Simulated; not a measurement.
**Al started in the widest void in 4H-SiC, 97 atoms, charge −1**

Level of theory: DFT, PBEsol, PAW, plane waves.

Command:

```sh
dft run in.yaml --threads 8 --pin off --max-ram 118750MiB --runs-dir r --events-out ev --progress --plain --backend cuda --devices 0, --max-vram 170GiB
```

The input less its lattice and atoms:

```yaml
crystal:
  symmetry: { detect: false }
kpoints:
  mp_grid: { grid: [1, 1, 1], shift: [0.25, 0.25, 0.25] }
hamiltonian:
  xc: pbesol
total_charge: -1
scf:
  occupations: { method: fermi_dirac, width: 0.01 }
relax:
  f_tol: 0.03
  max_steps: 80
  escape_saddle: false
  adjacent_minimum: "off"
output:
  forces: true
  eigenvalues: true
  populations: true
  charged_corrections: { epsilon: 9.7 }
```

Start:

```
Si C Al
1.0
     9.23420    0.00000    0.00000
     0.00000   10.66274    0.00000
     0.00000    0.00000   10.07595
Si C Al
48 48 1
Direct
  0.99388 0.00049 0.50042
  0.33295 0.99982 0.49940
  0.16292 0.25241 0.49960
  0.99976 0.50271 0.49834
  0.66697 0.00053 0.50129
  0.50101 0.24727 0.49881
  0.33744 0.50004 0.50135
  0.16820 0.75066 0.49631
  0.83709 0.24803 0.49633
  0.66742 0.50114 0.49736
  0.50061 0.74913 0.50030
  0.83282 0.75286 0.49870
  0.99951 0.16928 0.24919
  0.33274 0.16248 0.24682
  0.16397 0.41657 0.24802
  0.00137 0.66801 0.24740
  0.66452 0.16557 0.25080
  0.50052 0.41705 0.24959
  0.33084 0.66400 0.25060
  0.16629 0.91634 0.24900
  0.83644 0.41909 0.24988
  0.66790 0.66390 0.25097
  0.49777 0.91883 0.24942
  0.83558 0.91950 0.24707
  0.16423 0.08276 0.75217
  0.99973 0.33304 0.75099
  0.49584 0.08022 0.75257
  0.33171 0.33189 0.74846
  0.16945 0.58384 0.74897
  0.00062 0.83459 0.75501
  0.83417 0.08530 0.75235
  0.66678 0.33491 0.74764
  0.50166 0.58602 0.75004
  0.33001 0.83212 0.75061
  0.83510 0.58335 0.74979
  0.66461 0.83367 0.75264
  0.00436 0.00013 0.00084
  0.33393 0.99927 0.00171
  0.16824 0.25254 0.99491
  0.99565 0.50357 0.99701
  0.67004 0.99997 0.00112
  0.50133 0.24831 0.00276
  0.33067 0.49960 0.99583
  0.16387 0.74706 0.00032
  0.83317 0.25140 0.99744
  0.66834 0.50060 0.00151
  0.50314 0.74804 0.00056
  0.83323 0.75261 0.99797
  0.99803 0.99939 0.18816
  0.33520 0.00231 0.18790
  0.16539 0.25050 0.18909
  0.99615 0.50102 0.18702
  0.66697 0.00037 0.18699
  0.49910 0.24751 0.18767
  0.33520 0.49679 0.18630
  0.16497 0.75018 0.18752
  0.83095 0.24978 0.18715
  0.66379 0.50051 0.18943
  0.50134 0.75257 0.18980
  0.83422 0.74887 0.18639
  0.99773 0.00139 0.68542
  0.33360 0.99717 0.68518
  0.16488 0.25243 0.68571
  0.00021 0.50109 0.68766
  0.66972 0.00216 0.68805
  0.50009 0.24778 0.68959
  0.32870 0.50105 0.68715
  0.16641 0.74966 0.68709
  0.83551 0.25196 0.68711
  0.66732 0.50290 0.68837
  0.49647 0.75264 0.68916
  0.83319 0.74813 0.68664
  0.00320 0.16811 0.43713
  0.33407 0.16382 0.43833
  0.16953 0.41686 0.43916
  0.99848 0.66707 0.43823
  0.66427 0.16278 0.43918
  0.50614 0.41339 0.44024
  0.33305 0.66738 0.43631
  0.16972 0.91638 0.43893
  0.83437 0.41842 0.43826
  0.66706 0.66892 0.43720
  0.50221 0.91404 0.43778
  0.83607 0.91569 0.43913
  0.16925 0.08540 0.93852
  0.99911 0.33306 0.93819
  0.49800 0.08018 0.93505
  0.33176 0.33355 0.93983
  0.16450 0.58499 0.93742
  0.00132 0.83392 0.94057
  0.83273 0.08432 0.93783
  0.66687 0.33243 0.93917
  0.50023 0.58315 0.93648
  0.33309 0.83230 0.93707
  0.83490 0.58065 0.93535
  0.66702 0.84012 0.93608
  0.87494 0.60722 0.34347
```

Steps:

```
 step  energy less the first (eV)  largest force component (eV/Å)
start                       0.000                          21.041
    1                      -6.756                           9.171
    2                      -9.120                           2.070
    3                      -9.443                           0.249
    4                      -9.454                           0.284
    5                      -9.497                           0.122
    6                      -9.505                           0.075
    7                      -9.508                           0.035
    8                      -9.508                           0.015
```

End:

```
Si C Al
1.0
     9.23420    0.00000    0.00000
     0.00000   10.66274    0.00000
     0.00000    0.00000   10.07595
Si C Al
48 48 1
Direct
  0.00285 0.00177 0.50055
  0.33497 0.99926 0.50001
  0.16911 0.24840 0.50057
  0.01601 0.49340 0.51110
  0.66675 0.00133 0.49988
  0.49993 0.24822 0.50072
  0.33455 0.50041 0.50057
  0.17053 0.75226 0.50216
  0.83319 0.24717 0.50239
  0.65357 0.48963 0.51159
  0.49960 0.75072 0.50160
  0.83930 0.76628 0.51093
  0.00140 0.16650 0.25049
  0.33323 0.16646 0.25014
  0.16788 0.41632 0.24771
  0.00681 0.67009 0.23655
  0.66438 0.16555 0.24976
  0.49852 0.41661 0.24755
  0.33370 0.66715 0.24966
  0.16839 0.91955 0.24959
  0.83435 0.41006 0.23735
  0.66088 0.67057 0.23950
  0.49982 0.91809 0.24910
  0.83347 0.91926 0.24697
  0.16757 0.08424 0.74972
  0.99975 0.33125 0.75073
  0.49991 0.08375 0.74966
  0.33331 0.33343 0.74960
  0.16889 0.58508 0.75030
  0.00304 0.83515 0.74920
  0.83415 0.08295 0.74891
  0.66683 0.33154 0.74964
  0.49883 0.58482 0.75030
  0.33414 0.83480 0.74835
  0.83255 0.58407 0.75083
  0.66504 0.83444 0.75016
  0.99960 0.00058 0.99969
  0.33330 0.00135 0.99913
  0.16612 0.25087 0.99977
  0.00089 0.50007 0.99720
  0.66592 0.00029 0.99952
  0.49892 0.25102 0.99985
  0.33238 0.50097 0.99997
  0.16728 0.75226 0.99681
  0.83194 0.24858 0.99703
  0.66428 0.49966 0.99713
  0.49790 0.75191 0.99656
  0.83325 0.75304 0.99698
  0.00137 0.00115 0.18720
  0.33406 0.00112 0.18628
  0.16670 0.24971 0.18724
  0.00364 0.49853 0.18310
  0.66563 0.00048 0.18670
  0.49891 0.25012 0.18725
  0.33300 0.50160 0.18739
  0.17129 0.75453 0.18464
  0.83209 0.24463 0.18470
  0.66404 0.49869 0.18440
  0.49638 0.75253 0.18335
  0.83343 0.75425 0.18387
  0.00174 0.00076 0.68704
  0.33428 0.00076 0.68677
  0.16742 0.25042 0.68732
  0.00126 0.49974 0.69226
  0.66726 0.00016 0.68685
  0.50016 0.24968 0.68747
  0.33415 0.49973 0.68731
  0.16874 0.75047 0.68761
  0.83396 0.24913 0.68795
  0.66631 0.49928 0.69228
  0.50074 0.75032 0.68700
  0.83467 0.75160 0.69184
  0.00134 0.16825 0.43803
  0.33457 0.16472 0.43769
  0.17197 0.41391 0.43660
  0.00515 0.66727 0.43914
  0.66676 0.16690 0.43748
  0.49669 0.41343 0.43614
  0.33501 0.66671 0.43726
  0.16833 0.91738 0.43739
  0.83525 0.41384 0.43938
  0.66778 0.66689 0.43984
  0.50230 0.91566 0.43714
  0.83542 0.92233 0.43595
  0.16612 0.08442 0.93761
  0.99840 0.33272 0.93767
  0.49943 0.08465 0.93747
  0.33217 0.33468 0.93780
  0.16655 0.58559 0.93728
  0.00074 0.83494 0.93657
  0.83252 0.08259 0.93664
  0.66575 0.33295 0.93713
  0.49797 0.58502 0.93715
  0.33282 0.83550 0.93558
  0.83203 0.58455 0.93791
  0.66467 0.83438 0.93672
  0.83541 0.58298 0.37682
```

Self-consistency was reached.

Time: 7 s of wall time on one NVIDIA GB200 with 8 processor threads, on a host shared with other runs; peak host memory 1.9 GiB.

(1) How much energy did the relaxation gain, and which atom moved most?

The run had no spin, and a state with a moment may lie lower. The one k point has no symmetry partners, which can distort the end along one axis.

Results:

(1) 9.51 eV in 8 steps, from a start with small random displacements (neighbours that lie too close to an added atom are first pushed off); atom 97 (Al) moved 0.56 Å, the median atom 0.04 Å (drift of the whole cell removed).
